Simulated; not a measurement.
**Calculated 193Ir nuclear quadrupole resonance for Sn₇Ir₃ at a changed volume**

Cell: an entry of the Crystallography Open Database (COD), relaxed with PBE at fixed cell and then changed (volume scaled by 1.02, ions relaxed).

Space group Im-3m (No. 229); a = 9.4148 Å.

```
site  Wyckoff  site symmetry       x       y       z
 Sn1      12d          -4m.2  0.2500  0.0000  0.5000
 Sn7      16f            .3m  0.1650  0.1650  0.1650
  Ir      12e           4m.m  0.3424  0.0000  0.0000
```

One atom of each set is listed; the run and its k-mesh use a cell of 20 atoms with edges of 8.15, 8.15, 8.15 Å.

Level of theory: DFT, PBE, plane waves and PAW, scalar-relativistic, 420 eV cutoff, Γ-centred 5×5×5 k-points, Fermi–Dirac smearing 0.05 eV.

193Ir: I = 3/2, Q = 751.0 mb (year-2017 value). Static lattice, zero field.

Problem. At which frequencies do the 193Ir NQR lines lie?

Solution. For I = 3/2 there is one line, ν = (|C_Q|/2)(1 + η²/3)^½.

```csv
site,atoms,V_zz (10²¹ V/m²),C_Q (MHz),η,line frequencies (MHz)
Ir,6,-0.72,-13.0,0.00,6.52
```

Problem. And for 191Ir (I = 3/2, Q = 816.0 mb) on Ir?

Solution. C_Q scales with Q to -14.2 MHz, with lines at 7.08 MHz.

An axis of threefold or higher order runs through Ir, so V_zz lies along it and η is zero.

With no gap above 0.1 eV, as in a metal, the gradients can converge slowly in k. Spin–orbit coupling is left out, which by the program's warning shifts gradients at and beside heavy atoms such as Ir by some per cent, and by up to a factor of two.

Time and hardware: the run behind this (20 atoms in its input) took 45 s on 4 threads of Arm Neoverse V1. Command: `dft run input.yaml --threads 4 --pin off --max-ram 8192MiB --backend cpu --events-out ev --progress --plain --runs-dir out`. The host was shared with other jobs. The program was a development build.
